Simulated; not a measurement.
## What relativity does to NiHg

```
CELL_PARAMETERS angstrom
3.12107 0.00000 0.00000
0.00000 3.12107 0.00000
0.00000 0.00000 3.20572
ATOMIC_POSITIONS crystal
Ni 0.50000 0.50000 0.50000
Hg 0.00000 0.00000 0.00000
```

The cell comes from a relaxation on PAW files under the same functional, begun from a database entry that needn't be the ground state.

All-electron LAPW under PBE, with a Γ-centred 14×14×13 k mesh, Fermi–Dirac smearing of 0.05 eV, spin-polarised from start moments Ni1 1.5 μB. The basis error target is 0.5 meV/atom. The same cell is solved at each level of relativity (Schrödinger's equation, the scalar-relativistic one), and each level may then relax the cell.

The elements are taken as Hg alpha-Hg, Ni fcc, each relaxed on PAW files under the same functional and computed by the same method as the compound; zero-point and thermal terms are left out. Formation energies keep the scalar-relativistic cells of compound and elements, so at the other levels neither side is at rest.

The start moments died away, and the runs ended non-magnetic. The relaxed volume lies +12 % from the database entry's, so this cell isn't the real material's; missing dispersion or a faulty entry can cause that.

Spin–orbit coupling wasn't run.

```tsv
level	P at the cell (GPa)	gap (eV)	ΔE(formation) at the fixed cells (eV/atom)	relaxed V (Å³/atom)
scalar-relativistic	-0.01	0.00	0.203	15.61
non-relativistic	?	0.00	?	–
```

Task: Fill in "P at the cell (GPa)" for the row "non-relativistic".

Result: 13.58.

Task: Fill in "ΔE(formation) at the fixed cells (eV/atom)" for the row "non-relativistic".

Result: 0.113.

Task: How do the Löwdin populations move when relativity is switched off?

Result: Ni 3d 9.07 → 9.15, Hg 6s 1.39 → 1.24 electrons an atom. The projections hold only the shells that the free atoms fill, so charge of other character is partly counted to these shells and partly left out.

Cost: 3 timed runs behind this (inputs of 2 atoms) took 9.2 to 13 min of wall time each, on one thread of Arm Neoverse N1. Launch command: `dft run input.yaml --threads 1 --pin off --max-ram 3072MiB --backend cpu --events-out ev --progress --plain --runs-dir out`. The hosts were shared with other jobs. The program was a development build.
